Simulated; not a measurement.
# WO2: the cost of one run

Program: an electronic-structure code. Level of theory: DFT, PBE, plane-wave PAW, default files, scalar-relativistic, frozen cores, as far as a step names no other. These are calculated values, not measurements.

1 further run of the same task is left out (it didn't finish).

## 1. Starting point

The structure is monoclinic, space group P2_1/c (No. 14). The conventional cell has a = 5.563 Å, b = 4.899 Å, c = 5.664 Å, α = 90.00°, β = 120.44°, γ = 90.00°. W (site symmetry 1) is surrounded by 6 O at 1.97 to 2.08 Å. Around O (site symmetry 1) lie 3 W at 1.97 to 2.02 Å. O (site symmetry 1) is surrounded by 3 W at 1.99 to 2.08 Å.

Coordinates:

```xyz
12
Lattice="5.5769 0.0000 0.0000 0.0000 4.8986 0.0000 -2.8900 0.0000 4.8717" Properties=species:S:1:pos:R:3 pbc="T T T"
W     1.2452    4.8555    0.0716
W     2.8867    2.4062    2.3642
W     1.4416    0.0431    4.8000
W    -0.1998    2.4924    2.5074
O    -0.0431    1.0836    1.1424
O     4.1749    3.5329    1.2934
O     2.7299    3.8150    3.7293
O    -1.4881    1.3657    3.5782
O     1.3129    3.4197    1.4542
O     2.8190    0.9704    0.9816
O     1.3740    1.4789    3.4175
O    -0.1322    3.9282    3.8900
```

The earlier run gave: no gap over 0.1 eV on the mesh, largest force 0.331 eV/Å, pressure 6.1 GPa.

The printed gradients, by site:

```tsv
site	atoms	first shell	V_zz (10²¹ V/m²)	η	C_Q (MHz)
W	1, 2, 3, 4	6 O at 1.97–2.08 Å	5.99	0.77	–
O5	5, 6, 7, 8	3 W at 1.97–2.02 Å; also 1 W at 3.20 Å	3.50	0.60	-2.17 (¹⁷O)
O9	9, 10, 11, 12	3 W at 1.99–2.08 Å; also 1 W at 3.34 Å	-2.87	0.71	1.78 (¹⁷O)
```

V_zz is the principal component of the electric field gradient with the largest magnitude, η = (V_xx − V_yy)/V_zz and C_Q = eQV_zz/h. Quadrupole moments are those of Pyykkö's year-2017 table. A dash under C_Q marks elements without a common quadrupolar isotope.

## 2. Z stretched by +2 %, ions relaxed

Input file input.yaml:

```yaml
crystal:
  lattice:
    - [5.5769, 0.0, 0.0]
    - [0.0, 4.8986, 0.0]
    - [-2.8900489352, 0.0, 4.9690904108]
  atoms:
    - { symbol: W, position: [0.2304166323, 0.9933541957, 0.0144174713], spin: 2.0 }
    - { symbol: W, position: [0.7695833677, 0.4933541957, 0.4855825287], spin: 2.0 }
    - { symbol: W, position: [0.7695833677, 0.0066458043, 0.9855825287], spin: 2.0 }
    - { symbol: W, position: [0.2304166323, 0.5066458043, 0.5144174713], spin: 2.0 }
    - { symbol: O, position: [0.1134803462, 0.219991887, 0.2350890137] }
    - { symbol: O, position: [0.8865196538, 0.719991887, 0.2649109863] }
    - { symbol: O, position: [0.8865196538, 0.780008113, 0.7649109863] }
    - { symbol: O, position: [0.1134803462, 0.280008113, 0.7350890137] }
    - { symbol: O, position: [0.3906272388, 0.6983194248, 0.2974873927] }
    - { symbol: O, position: [0.6093727612, 0.1983194248, 0.2025126073] }
    - { symbol: O, position: [0.6093727612, 0.3016805752, 0.7025126073] }
    - { symbol: O, position: [0.3906272388, 0.8016805752, 0.7974873927] }
magnetization:
  spin_polarized: true
kpoints:
  mp_grid: { grid: [8, 8, 8] }
scf:
  occupations: { method: fermi_dirac, width: 0.05 }
hamiltonian:
  xc: pbe
  pseudopotentials: { kind: paw, frozen_core: stored }
output:
  forces: true
  stress: true
  populations: true
  efg: { quadrupole_moments_barn: { O: -0.02558 } }
relax:
  f_tol: 0.02
  max_steps: 60
```

Launch:

```
> dft run input.yaml --threads 4 --pin off --max-ram 8192MiB --backend cpu --events-out ev --progress --plain --runs-dir out
```

What time and memory should one allow on 4 threads of Intel Xeon 6975P-C (Granite Rapids), shared host?

About 1.8 min, with a peak of 2.6 GiB.
